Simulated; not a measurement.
The calculation used DFT PBE, scalar-relativistic, plane waves, PAW. Settings: cutoff 420 eV, Γ-centred meshes spaced at most about 0.3 Å⁻¹, and about 0.25 Å⁻¹ or finer for metals (2π included), Gaussian smearing. No spin polarisation.

All energies are static (0 K, no zero-point motion).

Question: Which of these relaxed structures of Mo5Ru is the lowest in energy?
A.

```xyz
6
Lattice="2.6936 0.0000 0.0000 0.0000 2.6936 0.0000 0.0000 0.0000 13.0080" Properties=species:S:1:pos:R:3 pbc="T T T"
Mo    0.0000    0.0000    8.4427
Mo    1.3468    1.3468   10.7164
Mo    0.0000    0.0000    0.0000
Mo    1.3468    1.3468    2.2916
Mo    0.0000    0.0000    4.5653
Ru    1.3468    1.3468    6.5040
```

B.

```xyz
6
Lattice="2.7634 0.0000 0.0000 -1.3817 2.3932 0.0000 0.0000 0.0000 14.2103" Properties=species:S:1:pos:R:3 pbc="T T T"
Mo    0.0000    0.0000   11.7678
Mo    0.0000    0.0000    2.4425
Mo    0.0000    1.5955    0.0000
Mo    0.0000    1.5955    4.8950
Mo    0.0000    1.5955    9.3154
Ru    0.0000    0.0000    7.1052
```

Answer: A. The other, B, lies 72 meV/atom higher. Forms: A P4/mmm; B P-6m2. Counting all near atoms (those within 1.25 times the shortest distance at each site; a plus sign parts nearer from farther groups; a slash parts the counts of unlike sites): A has Mo 12/4+8, Ru 12; B has Mo 12, Ru 12. Both come from invented guesses. Even the lowest of the cells shown lies +0.24 eV/atom against the elements.

Cells relaxed within their symmetry can be saddle points. Some candidate types were left out of the draw beforehand, so a known form may be missing.
